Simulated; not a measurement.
**zircon-structured LuPO4**

Computed with an electronic-structure code (plane waves, PAW, 500 eV cutoff): r²SCAN, scalar-relativistic, no spin polarisation, 4×4×4 k-mesh, Gaussian smearing of 0.05 eV. The datasets are the program's generated set soft_2.

```
CELL_PARAMETERS angstrom
-3.39806 3.39806 2.97733
3.39806 -3.39806 2.97733
3.39806 3.39806 -2.97733
ATOMIC_POSITIONS crystal
P 0.50000 0.50000 0.00000
P 0.25000 0.75000 0.50000
Lu 0.75000 0.25000 0.50000
Lu 0.00000 0.00000 0.00000
O 0.16132 0.33795 0.82337
O 0.58868 0.91205 0.67663
O 0.23542 0.91205 0.32337
O 0.51458 0.33795 0.17663
O 0.66205 0.83868 0.17663
O 0.08795 0.76458 0.67663
O 0.08795 0.41132 0.32337
O 0.66205 0.48542 0.82337
```

The start was a prototype's sites filled with these elements; the Crystallography Open Database holds the compound in this structure.

The cell is relaxed to zero pressure at this level.

Elastic constants come from the stress of slightly strained cells with relaxed atoms, in GPa, Voigt order xx, yy, zz, yz, xz, xy in the Cartesian frame of the vectors above.

Problem. Give the elastic tensor.

Solution. 
```
304  33 108   0   0   0
 33 304 108   0   0   0
108 108 397   0   0   0
  0   0   0  87   0   0
  0   0   0   0  87   0
  0   0   0   0   0  24
```

Problem. Is the crystal mechanically stable, and what are its polycrystalline moduli?

Solution. Stable against homogeneous strain: the smallest eigenvalue of the tensor is 24 GPa. Hill averages: K = 162 GPa, G = 76 GPa, E = 197 GPa, ν = 0.30.

The equation of state, an independent route, gives B0 = 157 GPa; its match is the Reuss value, 158 GPa, which holds for uniform pressure.

Run time: 4.6 min on 4 threads of Arm Neoverse V2, on a shared host, peak memory 1 GiB.

These numbers lack spin–orbit coupling.
